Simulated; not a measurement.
# C(111) with OH on 75 % of the top atoms and H on the rest: bands and core levels, part 2 of 3

Aim: core-level components, unfolded bands and work function of C(111) with OH on 75 % of the top atoms and H on the rest.

DFT, PBE, plane-wave PAW, default files, scalar-relativistic.

So far, gap on the k-mesh (eV): step 2 (relaxing the atoms) 2.36.

## 3. Layer-resolved bands, DOS and potential

The main run: bands along the zone's path, each state's share in the top and middle regions, the DOS and the planar potential. The cell holds 4 small cells, so the bands are unfolded.

Contents of input.yaml:

```yaml
crystal:
  lattice:
    - [5.044499777, 0.0, 0.0]
    - [2.5222498885, 4.3686649563, 0.0]
    - [0.0, 0.0, 21.5136689229]
  atoms:
    - { symbol: H, position: [0.0978166758, 0.1015899663, 0.6744308675] }
    - { symbol: H, position: [0.6434627174, 0.0416725778, 0.6739752017] }
    - { symbol: H, position: [0.0445905743, 0.6407883454, 0.6740866607] }
    - { symbol: O, position: [-0.007815279, -0.0082275905, 0.6594016508] }
    - { symbol: O, position: [0.4896297793, -0.007713879, 0.6587088701] }
    - { symbol: O, position: [-0.0076619318, 0.4892178226, 0.658707969] }
    - { symbol: H, position: [0.502727819, 0.5027311509, 0.6424108248] }
    - { symbol: C, position: [-0.0005667773, -0.0007438577, 0.5922115146] }
    - { symbol: C, position: [0.4988250165, -0.0005363305, 0.5928021346] }
    - { symbol: C, position: [-0.0004201061, 0.4986548911, 0.592771557] }
    - { symbol: C, position: [0.4995725202, 0.4995094991, 0.5915413219] }
    - { symbol: C, position: [0.8322055089, 0.3334738573, 0.5687090602] }
    - { symbol: C, position: [0.3333631267, 0.3332776328, 0.5686027275] }
    - { symbol: C, position: [0.8326776813, 0.8325817317, 0.5689482621] }
    - { symbol: C, position: [0.3336180199, 0.8321255536, 0.5687042015] }
    - { symbol: C, position: [0.8340849424, 0.3327897536, 0.4966952586] }
    - { symbol: C, position: [0.3330615434, 0.3330153421, 0.4966877147] }
    - { symbol: C, position: [0.8333341971, 0.8332372281, 0.4967858831] }
    - { symbol: C, position: [0.3328598937, 0.8340424037, 0.4966980147] }
    - { symbol: C, position: [0.166729422, 0.1666874422, 0.4726256387] }
    - { symbol: C, position: [0.6666342343, 0.1666439781, 0.4727852298] }
    - { symbol: C, position: [0.166715367, 0.6665865557, 0.4727812738] }
    - { symbol: C, position: [0.6666433372, 0.6665998291, 0.4728370949] }
    - { symbol: C, position: [0.166666667, 0.166666667, 0.400901033] }
    - { symbol: C, position: [0.666666667, 0.166666667, 0.400901033] }
    - { symbol: C, position: [0.166666667, 0.666666667, 0.400901033] }
    - { symbol: C, position: [0.666666667, 0.666666667, 0.400901033] }
    - { symbol: C, position: [0.0, 0.0, 0.376969639] }
    - { symbol: C, position: [0.5, 0.0, 0.376969639] }
    - { symbol: C, position: [0.0, 0.5, 0.376969639] }
    - { symbol: C, position: [0.5, 0.5, 0.376969639] }
    - { symbol: H, position: [0.0, 0.0, 0.325374534] }
    - { symbol: H, position: [0.5, 0.0, 0.325374534] }
    - { symbol: H, position: [0.0, 0.5, 0.325374534] }
    - { symbol: H, position: [0.5, 0.5, 0.325374534] }
kpoints:
  mp_grid: { grid: [6, 6, 1] }
scf:
  occupations: { method: fermi_dirac, width: 0.02 }
  n_extra_bands: 25
hamiltonian:
  xc: pbe
  pseudopotentials: { kind: paw }
output:
  forces: true
  write_potential: true
  volumetric_format: []
  dos:
    projected:
      site_lists:
        adsorbate: [3, 0, 4, 1, 5, 2, 6]
        layer_1: [7, 8, 9, 10]
        layer_2: [11, 12, 13, 14]
        layer_3: [15, 16, 17, 18]
        middle: [19, 20, 21, 22]
        other_layers: [23, 24, 25, 26, 27, 28, 29, 30, 31, 32, 33, 34]
    de: 0.05
    e_range: [-30, 12]
    method: { smearing: { sigma: 0.12, scheme: gaussian } }
  eigenstates:
    kpoints:
      - [0.33333333, -0.33333333, 0.0]
      - [0.25, -0.375, 0.0]
      - [0.16666667, -0.41666667, 0.0]
      - [0.08333333, -0.45833333, 0.0]
      - [0.0, 0.5, 0.0]
      - [-0.08333333, 0.45833333, 0.0]
      # [... 29 more points ...]
      - [0.25, 0.5, 0.0]
      - [0.29166667, -0.41666667, 0.0]
    e_range: [-8.0, 6.0]
    unfold:
      supercell_matrix: [[2, 0, 0], [0, 2, 0], [0, 0, 1]]
      layers:
        axis: 3
        edges: [0.139446, 0.429003, 0.429103, 0.571468, 0.571568, 0.860357]
efield:
  axis: 3
  dipole_correction: true
```

Started as:

```
dft run input.yaml --threads 4 --pin off --max-ram 11264MiB --backend cpu --events-out ev --progress --plain --runs-dir out
```

Numbers of over 12 decimals in the logs are rounded to 6 here.

Output:

```text
[...]
Crystal: 35 atoms, lattice volume = 474.112 Å³
Basis set: ecut = 420 eV, 9317 PW (Γ), exchange–correlation on 72×72×288 points (8 copies of the dense FFT grid, shifted against one another)
Bands: 86, of which v1, the nominal top of the filled ones, is band 61 counted from 1 (60 counted from 0)
Symmetry: 1 space group operations
[...]
k-points: 20 of 36 (time reversal used)
[...]
SCF iter   1: F=—  HF=-7848.063735 eV  |F-HF|=—  |Δ(HF+E_count)|=         —  Δρ=4.14e-3  dr2=3.25e-1  ethr=1.77e-3  p=-0.013 e·Å  D=-5.02e-3 V/Å  ΔV_dip=0.11 eV  dr2_dipole=1.33e-1  V_vac-E_F(+/−)=3.04/2.93 eV  ⟨swp⟩=15.6  Hψ=13801  notcnv=0  defer=191
[...]
SCF iter   8: F=-7847.985377 eV  HF=-7847.985377 eV  |F-HF|=1.68e-8  |Δ(HF+E_count)|=   2.23e-8  Δρ=3.65e-6  dr2=4.34e-8  ethr=8.20e-11  p=-0.171 e·Å  D=-6.52e-2 V/Å  ΔV_dip=1.40 eV  dr2_dipole=9.68e-12  V_vac-E_F(+/−)=3.39/1.98 eV  ⟨swp⟩=30.9  Hψ=20474  notcnv=0
SCF 1 converged in 8 iterations: F = -7847.985377 eV  dr2 = 4.34e-8
[...]
NSCF: frozen V_eff on 37 k-points
efield: sawtooth ramp at fractional position 0.9499 (kept from the solve that this one continues, or follows in the run), width 0.1000; the density the first Hamiltonian is built on has a dipole p = -0.171 e·Å; the dipole correction subtracts the counter field D = -6.52e-2 V/Å, which shifts the + side's vacuum level by +1.40 eV against the − side's; the planar-averaged density in the ramp window peaks in size at 4.1e-6 e/Å³
[...]
SCF converged after 8 iterations
Free energy (F): -7847.985377 eV
[...]
Internal energy: -7847.985377 eV  (E = F + TS)
E sigma→0 (E₀):  -7847.985377 eV
Fermi energy:    3.066357 eV
Dipole field:    D = -0.065182 V/Å  (p = -0.170784 e·Å, saw-weighted, corrected)
Work function:   Φ+ = 3.3857 eV   Φ− = 1.9834 eV
[...]
--- Forces (eV/Å), atoms counted from 1 ---
  atom   1  H      0.00124830    -0.00070477    -0.00748783
  atom   2  H     -0.00409457    -0.00003768     0.00120128
  atom   3  H     -0.00718920    -0.00206325    -0.00090710
  atom   4  O     -0.00531455    -0.00156222     0.00633696
  atom   5  O      0.00720242     0.00405023    -0.00211012
  atom   6  O      0.00492916     0.00626620    -0.00198570
  atom   7  H      0.00013252    -0.00032868     0.00044950
  atom   8  C      0.00168473     0.00110000    -0.00186569
  atom   9  C     -0.00270686    -0.00309299    -0.00171557
  atom  10  C     -0.00132495     0.00194940     0.00402252
  atom  11  C      0.00023036     0.00064890     0.00081943
  atom  12  C      0.00158413    -0.00179043    -0.00363322
  atom  13  C     -0.00031723    -0.00286429     0.00659126
  atom  14  C      0.00396426    -0.00018503    -0.00239167
  atom  15  C     -0.00279441     0.00196163    -0.00017459
  atom  16  C     -0.00183469     0.00108195     0.00205854
  atom  17  C      0.00205184     0.00024808    -0.00161441
  atom  18  C     -0.00133045     0.00187467     0.00074530
  atom  19  C      0.00035618    -0.00314924    -0.00094138
  atom  20  C     -0.00036132    -0.00027416     0.00361104
  atom  21  C      0.00074558    -0.00007402    -0.00146028
  atom  22  C     -0.00138629     0.00082982     0.00118938
  atom  23  C      0.00141239    -0.00025664    -0.00275537
  atom  24  C     -0.00433399    -0.00341531    -0.93455967
  atom  25  C      0.00804312    -0.01803203    -0.87531836
  atom  26  C     -0.00961475     0.01442714    -0.87645896
  atom  27  C      0.00706996     0.00273825    -0.85903582
  atom  28  C      0.00055027     0.00034089     0.75986260
  atom  29  C     -0.00012747     0.00190459     0.77064229
  atom  30  C      0.00152340    -0.00110589     0.77055909
  atom  31  C     -0.00062073    -0.00037202     0.78788670
  atom  32  H     -0.00027556    -0.00023030     0.11299064
  atom  33  H      0.00091023    -0.00136687     0.11488458
  atom  34  H     -0.00058501     0.00134198     0.11489012
  atom  35  H      0.00061824     0.00016879     0.11539768
  max |Σ_I F_I| component: 2.77e-4 eV/Å
--- Band table (eV; the first three rows and the last of 20) ---
  k-point 0: bands = [... 57 lower, 0.5055, 1.0115, 1.4548, 1.8855, 4.2472, 5.6322, 5.8027, 6.8639, ... 21 higher]
  k-point 1: bands = [... 57 lower, 0.2241, 0.5117, 1.0928, 1.5121, 4.4166, 5.8200, 6.0103, 6.6904, ... 21 higher]
  k-point 2: bands = [... 57 lower, -0.3464, -0.0369, 0.3775, 0.8679, 4.9049, 6.2395, 6.4978, 6.6318, ... 21 higher]
  k-point 19: bands = [... 57 lower, -0.5891, -0.5579, -0.1511, 1.5053, 5.6576, 5.6605, 6.7329, 7.0064, ... 21 higher]
```

The job ended after 2.4 min (4 threads of Arm Neoverse V1, shared host; peak memory 2 GiB).

Numbers from this step:

* zero of energy: valence-band maximum
* share of occupied states in no projected shell: 0.0041 of the occupied states in the window

A(k,E), total over k along the path and E. Zero: valence-band maximum.

Values in eV⁻¹, 12 rows by 16 columns, each cell a mean:
```
1.3 1.0 0.8 2.0 2.3 2.2 2.5 2.2 1.7 1.7 1.8 1.2 1.0 1.1 1.2 1.4
0.1 0.2 0.9 0.9 1.3 1.2 1.5 1.4 1.4 1.9 1.1 1.3 1.7 1.0 0.1 0.1
0.0 0.0 0.0 0.7 0.6 1.7 1.6 1.6 1.1 0.7 0.7 0.2 0.1 0.1 0.0 0.0
0.0 0.0 0.0 0.0 0.6 0.7 0.4 0.5 0.8 0.4 0.0 0.0 0.0 0.0 0.0 0.0
0.0 0.0 0.0 0.0 0.0 0.1 0.5 0.3 0.0 0.0 0.0 0.0 0.0 0.0 0.0 0.0
0.0 0.0 0.0 0.0 0.0 0.0 0.1 0.1 0.0 0.0 0.0 0.0 0.0 0.0 0.0 0.0
0.0 0.0 0.0 0.0 0.4 0.8 1.8 1.4 0.4 0.0 0.0 0.0 0.0 0.0 0.0 0.0
0.1 0.3 0.4 0.5 0.8 1.7 1.9 2.1 1.5 1.0 0.5 0.3 0.2 0.2 0.1 0.1
0.5 0.4 0.5 1.1 1.7 2.6 2.6 2.7 2.1 1.7 1.2 0.7 0.6 0.6 0.5 0.5
0.3 0.7 0.7 1.1 1.8 1.6 0.7 1.1 1.8 1.3 1.3 1.7 1.7 1.3 0.6 0.3
1.6 1.2 1.3 2.1 1.8 1.0 0.5 0.5 1.3 1.8 1.6 1.4 1.3 1.2 1.6 1.5
1.7 1.4 1.6 1.4 1.3 0.4 0.4 0.4 0.7 1.1 1.1 1.6 1.7 1.7 1.3 1.6
```
Columns: k along the path (Å⁻¹) from 0 to 3.93; rows upwards: E (eV) from -6.52 to 6.88.

A(k,E), top over k along the path and E. Zero: valence-band maximum.

Ten even steps from '0' (0.00 eV⁻¹) to '9' (1.15 eV⁻¹), each cell a mean:
```
211123454556554345463112332222
111012445533443322653333221211
001111361235554358421112310000
000000027200110154211122000000
000000000894127830000000000000
000000000015882000000000000000
000000000000000000000000000000
000000000000000000000000000000
000000000000000000000000000000
000000000000000000000000000000
000000000000000000000000000000
000000000055753000000000000000
000000025513345610000000000000
000024520134553276210122100000
124442223366445634554311221101
443212334656775453323455433334
321122245564234334333322135433
111212234443345543342223332111
323223445454335445444433344423
344445464521111364555555434453
443333534321111134335554542234
333335333111111111222344554222
```
Columns: k along the path (Å⁻¹) from 0 to 3.93; rows upwards: E (eV) from -6.52 to 6.88.

A(k,E), middle over k along the path and E. Zero: valence-band maximum.

Values in eV⁻¹, 12 rows by 16 columns, each cell a mean:
```
0.40 0.25 0.24 0.56 0.75 0.84 1.07 0.92 0.38 0.28 0.31 0.33 0.23 0.44 0.41 0.45
0.04 0.05 0.09 0.06 0.08 0.16 0.21 0.23 0.32 0.41 0.34 0.51 0.80 0.42 0.04 0.03
0.00 0.00 0.00 0.02 0.02 0.05 0.06 0.06 0.05 0.08 0.18 0.10 0.04 0.02 0.01 0.00
0.00 0.00 0.00 0.00 0.02 0.03 0.02 0.03 0.03 0.02 0.01 0.01 0.01 0.00 0.00 0.00
0.00 0.00 0.00 0.00 0.00 0.01 0.03 0.02 0.01 0.00 0.00 0.00 0.00 0.00 0.00 0.00
0.00 0.00 0.00 0.00 0.00 0.01 0.03 0.02 0.01 0.00 0.00 0.00 0.00 0.00 0.00 0.00
0.00 0.00 0.00 0.01 0.08 0.26 0.69 0.57 0.15 0.01 0.01 0.00 0.00 0.00 0.00 0.00
0.01 0.03 0.05 0.10 0.34 0.62 0.52 0.62 0.55 0.32 0.12 0.05 0.03 0.02 0.01 0.01
0.06 0.05 0.17 0.44 0.62 1.01 1.32 1.28 0.77 0.64 0.47 0.21 0.17 0.12 0.08 0.06
0.06 0.25 0.27 0.38 0.65 0.71 0.12 0.35 0.75 0.46 0.40 0.68 0.71 0.53 0.21 0.08
0.54 0.42 0.46 0.77 0.66 0.33 0.10 0.12 0.42 0.68 0.58 0.33 0.28 0.35 0.53 0.51
0.64 0.51 0.57 0.43 0.58 0.12 0.11 0.11 0.28 0.34 0.44 0.67 0.68 0.48 0.43 0.61
```
Columns: k along the path (Å⁻¹) from 0 to 3.93; rows upwards: E (eV) from -6.52 to 6.88.

A(k,E), bottom over k along the path and E. Zero: valence-band maximum.

Values in eV⁻¹, 12 rows by 16 columns, each cell a mean:
```
0.66 0.56 0.27 0.45 0.55 0.54 0.62 0.54 0.46 0.50 0.52 0.54 0.43 0.33 0.57 0.71
0.02 0.04 0.66 0.31 0.25 0.26 0.35 0.32 0.27 0.38 0.46 0.57 0.55 0.40 0.04 0.01
0.00 0.00 0.03 0.61 0.18 0.23 0.23 0.23 0.15 0.44 0.44 0.06 0.01 0.01 0.00 0.00
0.00 0.00 0.00 0.02 0.56 0.60 0.25 0.42 0.70 0.37 0.01 0.00 0.00 0.00 0.00 0.00
0.00 0.00 0.00 0.00 0.01 0.09 0.45 0.27 0.03 0.01 0.00 0.00 0.00 0.00 0.00 0.00
0.00 0.00 0.00 0.00 0.01 0.01 0.02 0.02 0.01 0.00 0.00 0.00 0.00 0.00 0.00 0.00
0.00 0.00 0.00 0.00 0.02 0.10 0.48 0.31 0.06 0.01 0.00 0.00 0.00 0.00 0.00 0.00
0.00 0.01 0.01 0.04 0.21 0.67 0.84 0.93 0.45 0.14 0.03 0.01 0.01 0.00 0.00 0.00
0.01 0.01 0.10 0.30 0.55 0.88 0.62 0.73 0.75 0.60 0.33 0.08 0.04 0.03 0.01 0.01
0.02 0.17 0.21 0.31 0.60 0.37 0.06 0.13 0.50 0.39 0.46 0.63 0.63 0.40 0.12 0.02
0.56 0.40 0.39 0.73 0.56 0.19 0.12 0.13 0.31 0.50 0.41 0.44 0.43 0.40 0.52 0.56
0.59 0.47 0.59 0.47 0.33 0.13 0.13 0.12 0.17 0.38 0.31 0.38 0.44 0.63 0.50 0.55
```
Columns: k along the path (Å⁻¹) from 0 to 3.93; rows upwards: E (eV) from -6.52 to 6.88.

Peaks of A(k,E) at the labelled points: for each region the eleven nearest the zero at most, each over 6 % of that point's highest, less those above the energy where the solved bands run out; weight and spread sum the levels within three half widths or 0.3 eV, so near peaks share levels. Peaks of the spectral function, the first 40 of 127 rows:

```tsv
point	weight on	E (eV)	A (1/eV)	weight near the peak	rms spread of levels (eV)
K	total	-5.38	6.343	1.757	0.14
K	total	-5.1	3.617	1.408	0.15
K	total	-4.92	0.783	0.762	0.187
K	total	-4.66	1.272	0.366	0.158
K	total	-4.46	0.815	0.382	0.147
K	total	-3.9	0.846	0.125	0
K	total	-3.42	0.514	0.073	0
K	total	-2.96	1.289	0.319	0.12
K	total	-2.72	0.947	0.479	0.186
K	total	-2.52	1.103	0.32	0.117
K	total	-2.2	0.846	0.157	0.066
K	top	-4.9	0.361	0.348	0.202
K	top	-4.66	0.762	0.24	0.156
K	top	-4.46	0.576	0.26	0.148
K	top	-3.9	0.643	0.097	0
K	top	-3.42	0.429	0.062	0
K	top	-2.96	1.112	0.279	0.12
K	top	-2.72	0.831	0.42	0.186
K	top	-2.52	0.967	0.281	0.116
K	top	-2.36	0.333	0.279	0.157
K	top	-2.2	0.749	0.138	0.065
K	top	-1.22	0.255	0.04	0
K	middle	-5.7	2.278	0.65	0.154
K	middle	-5.4	2.085	0.894	0.208
K	middle	-5.1	1.297	0.47	0.153
K	middle	-4.92	0.291	0.262	0.175
K	middle	-4.66	0.361	0.098	0.162
K	middle	-4.46	0.172	0.095	0.144
K	middle	-4.42	0.173	0.095	0.144
K	middle	-4.34	0.191	0.045	0.066
K	middle	-3.9	0.175	0.025	0
K	middle	-2.96	0.162	0.038	0.118
K	middle	5.48	0.144	0.021	0
K	bottom	-6.12	0.418	0.127	0.16
K	bottom	-5.94	0.527	0.498	0.137
K	bottom	-5.72	2.289	0.625	0.154
K	bottom	-5.38	3.54	0.787	0.112
K	bottom	-5.1	0.978	0.611	0.116
K	bottom	6.66	4.455	0.806	0.034
Γ	total	-3.64	0.75	0.574	0.208
```

The DOS has structure finer than the step of the table below, so its rows give means over 1 eV, whole bins alone (the curve runs from -24.5 to 7.46 eV). Peaks (eV: height): total -5.4: 14.3, 5.9: 12.4, 6.2: 13.1, 7.0: 16.2; C 2p -6.6: 9.48, -5.4: 11.2, -4.6: 9.96, -3.4: 9.12; O 2p -8.9: 2.10, -4.3: 2.27, -2.5: 2.34, -1.9: 2.47; C 2s -15.8: 3.21, -14.9: 4.80, -13.9: 3.28, -10.6: 3.04; H 1s 4.4: 1.53, 5.3: 1.18, 5.9: 1.09, 7.0: 1.16.

Table of DOS by E, zero at the valence-band maximum; means over each step; values in states/eV/cell:

```tsv
E (eV)	total	C 2p	O 2p	C 2s	H 1s	O 2s
-24	0	0	0	0	0	0
-23	0.617	0.0636	0.0183	0.139	0.0965	0.295
-22	1.98	0.255	0.0655	0.333	0.257	1.05
-21	3.76	0.462	0.118	0.700	0.301	2.16
-20	1.34	0.375	0.00196	0.886	0.0267	0.0439
-19	2.02	0.676	0.00551	1.21	0.0508	0.0642
-18	2.52	0.921	0.00944	1.43	0.0656	0.0758
-17	2.80	1.04	0.0173	1.58	0.0743	0.0745
-16	4.45	1.63	0.0422	2.52	0.121	0.111
-15	4.69	1.81	0.0560	2.60	0.118	0.0835
-14	3.24	1.32	0.0604	1.68	0.108	0.0540
-13	3.17	1.56	0.110	1.29	0.137	0.0424
-12	5.13	3.08	0.247	1.50	0.213	0.0475
-11	7.38	4.30	0.522	2.07	0.378	0.0610
-10	3.46	1.98	0.408	0.833	0.192	0.0178
-9	7.41	4.36	1.41	0.931	0.608	0.0427
-8	8.00	5.81	0.736	0.837	0.504	0.0646
-7	8.92	6.65	0.980	0.645	0.482	0.115
-6	10.7	8.16	1.20	0.588	0.617	0.110
-5	12.4	9.15	1.78	0.488	0.817	0.140
-4	9.83	7.40	1.64	0.267	0.364	0.117
-3	8.99	6.40	2.02	0.195	0.288	0.0479
-2	6.21	3.86	1.94	0.110	0.238	0.0305
-1	2.27	1.29	0.905	0.0351	0.0123	0.00680
0	0.655	0.307	0.338	0.00344	6.0e-4	4.7e-4
1	0	0	0	0	0	0
2	0.180	0.0224	4.3e-4	0.00649	0.0366	3.1e-4
3	1.18	0.148	0.00115	0.0646	0.262	6.9e-4
4	3.17	0.460	0.0270	0.237	0.630	0.0956
5	6.09	1.62	0.120	0.913	0.662	0.123
6	10.5	3.82	0.253	1.55	0.739	0.140
```

Sums over each group's atoms; a table of it gives point samples, which can step over narrow peaks. Table of DOS of the group by E, zero at the valence-band maximum; 7 of 14 lines; values in states/eV:

```tsv
E (eV)	other layers: C 2p	adsorbate: O 2p	layer 2: C 2p	middle: C 2p	layer 3: C 2p	layer 1: C 2p	other layers: C 2s
-24	0	0	0	0	0	0	0
-22	4.4e-4	0.0440	0.0516	0.00307	0.00694	0.112	2.4e-4
-20	0.0662	0.00111	0.0313	0.0381	0.0400	0.0350	0.166
-18	0.250	0.0104	0.0955	0.199	0.170	0.153	0.628
-16	0.631	0.0454	0.264	0.313	0.333	0.356	1.03
-14	0.598	0.0820	0.274	0.307	0.346	0.372	0.833
-12	1.07	0.258	0.764	0.652	0.529	0.333	0.566
-10	0.539	0.422	0.268	0.313	0.275	0.329	0.316
-8	2.06	0.662	1.02	0.907	0.978	1.11	0.307
-6	2.67	1.09	1.33	1.05	1.31	1.09	0.169
-4	2.85	1.66	1.07	1.45	1.32	0.897	0.0877
-2	1.12	2.09	0.910	0.579	0.598	0.506	0.0337
0	0.0206	0.187	0.0846	0.0349	0.0189	0.0504	1.8e-5
2	3.4e-4	1.3e-5	5.4e-5	1.4e-4	0	1.2e-5	1.2e-4
4	0.0880	0.0200	0.0111	0.0206	0.0257	0.101	0.0442
6	1.30	0.281	0.542	0.651	0.779	0.881	0.651
```

Simulated valence spectra by photon energy, shown to 13 eV, since a deeper line would dwarf them at some energies; the 100 % can be that line's tail at the edge; this run's widths, added to any smearing of the DOS itself: Gaussian 0.2 eV, Lorentzian 0.2 eV plus 0.05 an eV of depth. The intensity by binding energy, zero at the valence-band maximum; values in % of the maximum within 13 eV:

```tsv
binding energy (eV)	21.2 eV	60 eV	150 eV	1486.7 eV	5414.7 eV
-1.0	1.88	2.51	2.59	2.00	1.73
-0.5	2.78	3.90	3.92	2.49	2.03
0.0	8.32	13.5	12.9	4.86	2.95
0.5	20.9	37.4	35.4	11.1	5.59
1.0	25.6	39.8	37.9	13.8	7.99
1.5	39.5	58.2	55.5	21.1	12.8
2.0	60.2	85.4	81.4	31.6	19.5
2.5	73.0	94.3	89.9	36.2	22.8
3.0	77.2	92.2	88.5	39.3	26.5
3.5	84.3	88.0	85.3	45.1	33.7
4.0	85.4	89.9	89.0	54.8	44.1
4.5	92.9	99.1	99.2	66.3	55.1
5.0	98.6	99.1	99.2	69.1	58.0
5.5	97.3	92.3	92.1	67.7	57.7
6.0	85.9	79.3	80.3	64.5	56.4
6.5	85.3	77.3	79.5	69.7	62.4
7.0	71.6	66.8	70.1	66.1	60.2
7.5	65.7	60.9	65.2	66.3	61.2
8.0	63.7	58.8	62.7	64.7	59.7
8.5	62.9	65.6	69.6	67.7	61.5
9.0	57.6	67.3	71.8	69.1	62.7
9.5	40.1	47.4	52.8	60.3	56.7
10.0	31.1	36.5	43.7	61.8	60.0
10.5	33.3	39.3	50.6	84.7	83.9
11.0	27.2	40.9	54.3	95.7	95.3
11.5	-	38.8	53.3	99.4	99.5
12.0	-	32.1	45.5	89.2	89.7
12.5	-	25.0	36.8	76.5	77.5
```

Maxima picked by a test of local sharpness, so broad peaks and shoulders can be missing; peaks within 0.45 eV of a curve's cut are left out. Valence peaks, by row, the first 40 of 41 rows:

```tsv
photon energy (eV)	binding energy (eV)	height (% of the maximum within 13 eV)	main shell	its share (%)
21.2	10.62	34.53	C 2p	70.01
21.2	8.669	63.82	C 2p	66.89
21.2	7.669	66.3	C 2p	76.29
21.2	6.269	86.37	C 2p	77.98
21.2	5.319	100	C 2p	74.91
21.2	3.419	85	C 2p	72.52
60	21.02	32.22	O 2s	68.52
60	14.97	24.46	C 2s	51.64
60	10.77	42.27	O 2p	39.58
60	8.819	70.7	O 2p	59.18
60	4.719	100	O 2p	59.89
60	3.319	91.25	O 2p	65.29
60	2.669	95.99	O 2p	73.37
60	0.5691	38.12	O 2p	85.24
150	21.02	84.64	O 2s	81.76
150	15.97	44.93	C 2s	69.97
150	15.02	47.26	C 2s	70.67
150	10.77	55.42	C 2s	43.54
150	8.819	75.03	O 2p	53.26
150	4.719	100	O 2p	57.19
150	3.319	88.02	O 2p	64.64
150	2.719	91.78	O 2p	72.92
150	0.5691	36.13	O 2p	85.87
1487	21.02	256.1	O 2s	87.22
1487	18.62	90.53	C 2s	65.7
1487	16.02	125.1	C 2s	81.54
1487	15.02	128.4	C 2s	84.3
1487	11.42	100	C 2s	82.56
1487	8.819	71.19	C 2s	67.9
1487	7.669	67.15	C 2s	58.87
1487	6.569	70.04	C 2s	48.64
1487	5.169	69.41	C 2s	37.32
5415	21.02	278.3	O 2s	88.34
5415	18.62	95.79	C 2s	65.06
5415	16.02	130.1	C 2s	81.52
5415	15.02	133.1	C 2s	84.55
5415	11.42	100	C 2s	85.65
5415	8.819	64.34	C 2s	77.95
5415	7.669	62.11	C 2s	66.09
5415	6.619	62.92	C 2s	56.39
```

From the valence-band maximum. The planar mean, electrostatic potential by z:

```tsv
z (Å)	planar mean, electrostatic potential (eV)
0.0	3.86
0.5	3.54
1.0	3.21
1.5	3.16
2.0	3.16
2.5	3.16
3.0	3.16
3.5	3.16
4.0	3.16
4.5	3.16
5.0	3.15
5.5	3.10
6.0	2.89
6.5	1.90
7.0	-1.75
7.5	-1.99
8.0	-15.0
8.5	-19.7
9.0	-8.12
9.5	-2.21
10.0	-13.8
10.5	-20.2
11.0	-9.88
11.5	-1.63
12.0	-12.1
12.5	-20.5
13.0	-11.5
13.5	-1.31
14.0	-5.78
14.5	-5.40
15.0	3.08
15.5	4.35
16.0	4.53
16.5	4.56
17.0	4.57
17.5	4.57
18.0	4.57
18.5	4.57
19.0	4.57
19.5	4.57
20.0	4.57
20.5	4.52
21.0	4.20
```

(Continued in part 3 of 3.)

[Logs are printed without paths, hosts, clocks, repeated set-up lines and the standing remarks that a program may print on its own settings, such as how far it seeks lower states.]

[Hosts, paths, dates, database ids (printed as entryN), source tags and the programs' standing remarks are cut or masked in the printed files.]

[Maps of the electrostatic potential energy from the program leave out the sawtooth potential of an applied field or a dipole correction, so their vacuum need not be flat; work functions include it.]
